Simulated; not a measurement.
## CdInO2, relaxation

The input file (plane waves):

```yaml
crystal:
  lattice:
    - [2.949353, 1.716023, 0.0]
    - [2.949353, -1.716023, 0.0]
    - [0.128463, 0.0, -5.840624]
  atoms:
    - { symbol: Cd, position: [0.0, 0.0, 0.0] }
    - { symbol: In, position: [0.5, 0.5, 0.5] }
    - { symbol: O, position: [0.3343, 0.3343, 0.2067] }
    - { symbol: O, position: [0.6657, 0.6657, 0.7933] }
  symmetry: { tolerance: 0.0003 }
kpoints:
  mp_grid: { grid: [6, 6, 3], shift: [0, 0, 0] }
magnetization:
  spin_polarized: false
scf:
  occupations: { method: fermi_dirac, width: 0.0724 }
  lower_state_search: "off"
hamiltonian:
  pseudopotentials: { kind: paw }
  xc: pbe
basis:
  ecutwfc: 420
  fft_grid_basis: typed
relax:
  max_steps: 60
  cell: { p_target: 5.0 }
output:
  forces: true
  stress: true
  eigenvalues: true
  bader: true
  populations: true
  elf: true
  write_potential: true
  volumetric_format: npy
  dos:
    e_range: [-12, 8]
    de: 0.05
    projected: { site_lists: { Cd: [Cd], In: [In], O: [O] } }
  write_density: true
checkpoint:
  read: saved_state
```

Run with:

```bash
dft run input.yaml --threads 2 --pin off --max-ram 3584MiB --backend cpu --events-out ev --progress --plain --runs-dir out
```

Origin of the cell: a known structure type with other elements, at an estimated volume, so it need not be a known compound.

The saved state is a converged single point of the same cell.

Steps («new basis» is an SCF on plane waves selected anew at the same cell):

```tsv
step	ΔH (meV/atom)	max force component (eV/Å)	P (GPa)	volume (Å³)	SCF iterations	step was
1	0.0	0.738	10.88	59.12	6	accepted
2	-40.1	0.491	6.16	59.44	7	accepted
3	-92.9	0.426	4.47	57.88	8	accepted
4	-146.2	0.499	4.94	56.07	7	accepted
5	-185.8	0.394	5.88	54.57	7	accepted
6	-210.1	0.390	5.89	54.10	7	accepted
7	-221.5	0.408	3.41	55.08	6	accepted
8	-258.1	0.222	4.62	55.26	8	accepted
9	-247.9	1.280	11.66	54.81	8	rejected
10	-271.1	0.152	3.81	55.91	11	accepted
11	-283.2	0.087	6.03	55.50	7	accepted
12	-290.5	0.051	5.40	56.26	6	accepted
13	-293.5	0.037	5.25	56.99	6	accepted
14	-297.9	0.045	5.09	58.31	6	accepted
15	-300.2	0.122	6.01	59.33	8	accepted
16	-294.7	0.472	3.44	61.41	5	rejected
17	-301.8	0.046	5.08	59.95	11	accepted
18	-301.8	0.009	5.09	60.08	6	accepted
19	-301.8	0.001	4.97	60.13	5	accepted
20	-310.6	0.006	5.71	60.13	9	new basis
21	-314.9	0.020	5.67	60.73	5	accepted
22	-317.1	0.096	4.92	61.61	5	accepted
23	-317.3	0.007	4.99	61.53	4	accepted
24	-317.3	0.001	4.99	61.52	4	accepted
25	-321.9	0.001	5.26	61.52	8	new basis
26	-323.4	0.004	5.10	61.76	5	accepted
27	-323.6	0.020	4.96	61.88	5	accepted
28	-323.6	0.000	5.00	61.85	5	accepted
29	-324.5	0.000	5.04	61.85	7	new basis
30	-324.6	0.004	5.05	61.86	4	accepted
31	-324.6	0.002	4.98	61.90	4	accepted
32	-324.7	0.003	4.98	61.90	5	new basis
33	-324.7	0.000	5.00	61.89	4	accepted
34	-324.7	0.000	5.00	61.89	5	new basis
```

Step 1, with forces in eV/Å:

```xyz
4
Lattice="2.949 1.716 0.000 2.949 -1.716 0.000 0.128 0.000 -5.841" Properties=species:S:1:pos:R:3:forces:R:3 pbc="T T T" step=1
Cd    0.000    0.000    0.000    0.000    0.000    0.000
In    3.014    0.000   -2.920    0.000    0.000    0.000
O     1.998    0.000   -1.207   -0.738    0.000    0.677
O     4.029    0.000   -4.633    0.738    0.000   -0.677
```

Step 2, with forces in eV/Å:

```xyz
4
Lattice="2.888 1.713 -0.068 2.888 -1.713 -0.068 0.261 0.000 -6.015" Properties=species:S:1:pos:R:3:forces:R:3 pbc="T T T" step=2
Cd    0.000    0.000    0.000    0.000    0.000    0.000
In    3.019    0.000   -3.076    0.000    0.000    0.000
O     1.943    0.000   -1.334   -0.491    0.000    0.355
O     4.095    0.000   -4.817    0.491    0.000   -0.355
```

Step 3, with forces in eV/Å:

```xyz
4
Lattice="2.855 1.694 -0.190 2.855 -1.694 -0.190 0.501 0.000 -6.018" Properties=species:S:1:pos:R:3:forces:R:3 pbc="T T T" step=3
Cd    0.000    0.000    0.000    0.000    0.000    0.000
In    3.105    0.000   -3.199    0.000    0.000    0.000
O     1.867    0.000   -1.481   -0.426    0.000    0.060
O     4.343    0.000   -4.918    0.426    0.000   -0.060
```

Step 4, with forces in eV/Å:

```xyz
4
Lattice="2.818 1.683 -0.307 2.818 -1.683 -0.307 0.730 0.000 -5.992" Properties=species:S:1:pos:R:3:forces:R:3 pbc="T T T" step=4
Cd    0.000    0.000    0.000    0.000    0.000    0.000
In    3.183    0.000   -3.302    0.000    0.000    0.000
O     1.806    0.000   -1.616   -0.499    0.000   -0.053
O     4.560    0.000   -4.989    0.499    0.000    0.053
```

Step 5, with forces in eV/Å:

```xyz
4
Lattice="2.772 1.682 -0.426 2.772 -1.682 -0.426 0.965 0.000 -6.001" Properties=species:S:1:pos:R:3:forces:R:3 pbc="T T T" step=5
Cd    0.000    0.000    0.000    0.000    0.000    0.000
In    3.255    0.000   -3.427    0.000    0.000    0.000
O     1.752    0.000   -1.762   -0.394    0.000   -0.263
O     4.757    0.000   -5.091    0.394    0.000    0.263
```

Step 6, with forces in eV/Å:

```xyz
4
Lattice="2.823 1.698 -0.550 2.823 -1.698 -0.550 1.212 0.000 -5.878" Properties=species:S:1:pos:R:3:forces:R:3 pbc="T T T" step=6
Cd    0.000    0.000    0.000    0.000    0.000    0.000
In    3.429    0.000   -3.489    0.000    0.000    0.000
O     1.723    0.000   -1.878   -0.026    0.000   -0.390
O     5.136    0.000   -5.100    0.026    0.000    0.390
```

Step 7, with forces in eV/Å:

```xyz
4
Lattice="2.877 1.690 -0.493 2.877 -1.690 -0.493 1.101 0.000 -5.852" Properties=species:S:1:pos:R:3:forces:R:3 pbc="T T T" step=7
Cd    0.000    0.000    0.000    0.000    0.000    0.000
In    3.428    0.000   -3.419    0.000    0.000    0.000
O     1.727    0.000   -1.834   -0.124    0.000   -0.408
O     5.128    0.000   -5.004    0.124    0.000    0.408
```

Step 8, with forces in eV/Å:

```xyz
4
Lattice="2.866 1.683 -0.410 2.866 -1.683 -0.410 0.937 0.000 -5.864" Properties=species:S:1:pos:R:3:forces:R:3 pbc="T T T" step=8
Cd    0.000    0.000    0.000    0.000    0.000    0.000
In    3.334    0.000   -3.342    0.000    0.000    0.000
O     1.600    0.000   -1.927   -0.093    0.000   -0.222
O     5.068    0.000   -4.757    0.093    0.000    0.222
```

Step 10, with forces in eV/Å:

```xyz
4
Lattice="2.850 1.674 -0.375 2.850 -1.674 -0.375 0.868 0.000 -5.975" Properties=species:S:1:pos:R:3:forces:R:3 pbc="T T T" step=10
Cd    0.000    0.000    0.000    0.000    0.000    0.000
In    3.284    0.000   -3.363    0.000    0.000    0.000
O     1.543    0.000   -1.980   -0.095    0.000   -0.152
O     5.025    0.000   -4.746    0.095    0.000    0.152
```

Step 11, with forces in eV/Å:

```xyz
4
Lattice="2.811 1.648 -0.333 2.811 -1.648 -0.333 0.782 0.000 -6.083" Properties=species:S:1:pos:R:3:forces:R:3 pbc="T T T" step=11
Cd    0.000    0.000    0.000    0.000    0.000    0.000
In    3.202    0.000   -3.375    0.000    0.000    0.000
O     1.470    0.000   -2.025   -0.087    0.000    0.048
O     4.935    0.000   -4.725    0.087    0.000   -0.048
```

Step 12, with forces in eV/Å:

```xyz
4
Lattice="2.795 1.636 -0.258 2.795 -1.636 -0.258 0.633 0.000 -6.212" Properties=species:S:1:pos:R:3:forces:R:3 pbc="T T T" step=12
Cd    0.000    0.000    0.000    0.000    0.000    0.000
In    3.112    0.000   -3.364    0.000    0.000    0.000
O     1.349    0.000   -2.043   -0.051    0.000   -0.005
O     4.874    0.000   -4.685    0.051    0.000    0.005
```

Step 13, with forces in eV/Å:

```xyz
4
Lattice="2.789 1.634 -0.185 2.789 -1.634 -0.185 0.487 0.000 -6.286" Properties=species:S:1:pos:R:3:forces:R:3 pbc="T T T" step=13
Cd    0.000    0.000    0.000    0.000    0.000    0.000
In    3.033    0.000   -3.328    0.000    0.000    0.000
O     1.230    0.000   -2.049    0.014    0.000   -0.037
O     4.835    0.000   -4.607   -0.014    0.000    0.037
```

Step 14, with forces in eV/Å:

```xyz
4
Lattice="2.812 1.637 -0.064 2.812 -1.637 -0.064 0.249 0.000 -6.339" Properties=species:S:1:pos:R:3:forces:R:3 pbc="T T T" step=14
Cd    0.000    0.000    0.000    0.000    0.000    0.000
In    2.937    0.000   -3.233    0.000    0.000    0.000
O     1.080    0.000   -2.054   -0.045    0.000    0.005
O     4.793    0.000   -4.413    0.045    0.000   -0.005
```

Step 15, with forces in eV/Å:

```xyz
4
Lattice="2.809 1.653 0.068 2.809 -1.653 0.068 -0.012 0.000 -6.390" Properties=species:S:1:pos:R:3:forces:R:3 pbc="T T T" step=15
Cd    0.000    0.000    0.000    0.000    0.000    0.000
In    2.803    0.000   -3.127    0.000    0.000    0.000
O     0.876    0.000   -2.057    0.122    0.000   -0.103
O     4.731    0.000   -4.197   -0.122    0.000    0.103
```

Step 17, with forces in eV/Å:

```xyz
4
Lattice="2.818 1.645 0.111 2.818 -1.645 0.111 -0.096 0.000 -6.470" Properties=species:S:1:pos:R:3:forces:R:3 pbc="T T T" step=17
Cd    0.000    0.000    0.000    0.000    0.000    0.000
In    2.769    0.000   -3.124    0.000    0.000    0.000
O     0.835    0.000   -2.083    0.019    0.000   -0.046
O     4.704    0.000   -4.166   -0.019    0.000    0.046
```

Step 20, with forces in eV/Å:

```xyz
4
Lattice="2.820 1.646 0.127 2.820 -1.646 0.127 -0.129 0.000 -6.484" Properties=species:S:1:pos:R:3:forces:R:3 pbc="T T T" step=20
Cd    0.000    0.000    0.000    0.000    0.000    0.000
In    2.756    0.000   -3.115    0.000    0.000    0.000
O     0.816    0.000   -2.089   -0.002    0.000   -0.006
O     4.696    0.000   -4.141    0.002    0.000    0.006
```

Step 21, with forces in eV/Å:

```xyz
4
Lattice="2.817 1.643 0.212 2.817 -1.643 0.212 -0.297 0.000 -6.584" Properties=species:S:1:pos:R:3:forces:R:3 pbc="T T T" step=21
Cd    0.000    0.000    0.000    0.000    0.000    0.000
In    2.669    0.000   -3.080    0.000    0.000    0.000
O     0.703    0.000   -2.115   -0.020    0.000   -0.015
O     4.635    0.000   -4.045    0.020    0.000    0.015
```

Step 22, with forces in eV/Å:

```xyz
4
Lattice="2.812 1.645 0.316 2.812 -1.645 0.316 -0.503 0.000 -6.717" Properties=species:S:1:pos:R:3:forces:R:3 pbc="T T T" step=22
Cd    0.000    0.000    0.000    0.000    0.000    0.000
In    2.561    0.000   -3.043    0.000    0.000    0.000
O     0.555    0.000   -2.160   -0.008    0.000    0.096
O     4.566    0.000   -3.925    0.008    0.000   -0.096
```

Step 25, with forces in eV/Å:

```xyz
4
Lattice="2.811 1.642 0.327 2.811 -1.642 0.327 -0.524 0.000 -6.728" Properties=species:S:1:pos:R:3:forces:R:3 pbc="T T T" step=25
Cd    0.000    0.000    0.000    0.000    0.000    0.000
In    2.549    0.000   -3.037    0.000    0.000    0.000
O     0.541    0.000   -2.155   -0.001    0.000   -0.001
O     4.556    0.000   -3.919    0.001    0.000    0.001
```

Step 27, with forces in eV/Å:

```xyz
4
Lattice="2.806 1.640 0.430 2.806 -1.640 0.430 -0.728 0.000 -6.835" Properties=species:S:1:pos:R:3:forces:R:3 pbc="T T T" step=27
Cd    0.000    0.000    0.000    0.000    0.000    0.000
In    2.442    0.000   -2.988    0.000    0.000    0.000
O     0.402    0.000   -2.183    0.000    0.000    0.020
O     4.481    0.000   -3.793    0.000    0.000   -0.020
```

Step 34, with forces in eV/Å:

```xyz
4
Lattice="2.803 1.639 0.456 2.803 -1.639 0.456 -0.781 0.000 -6.862" Properties=species:S:1:pos:R:3:forces:R:3 pbc="T T T" step=34
Cd    0.000    0.000    0.000    0.000    0.000    0.000
In    2.412    0.000   -2.975    0.000    0.000    0.000
O     0.366    0.000   -2.188    0.000    0.000    0.000
O     4.458    0.000   -3.762    0.000    0.000    0.000
```

```
Enthalpy lowered by     : 324.7 meV/atom
Volume change           : 4.68 %
Final pressure          : 5.00 GPa
Relaxation steps listed : 34
```

Caveats: no moments, though an odd count or open d shells may carry them; the k mesh is coarse if the cell is a metal; the relaxation held the start's symmetry, so the end may be a saddle point.

It ran for 63 s on 2 threads of Arm Neoverse V2, on a shared host, peak memory 0.39 GiB, from a saved density.
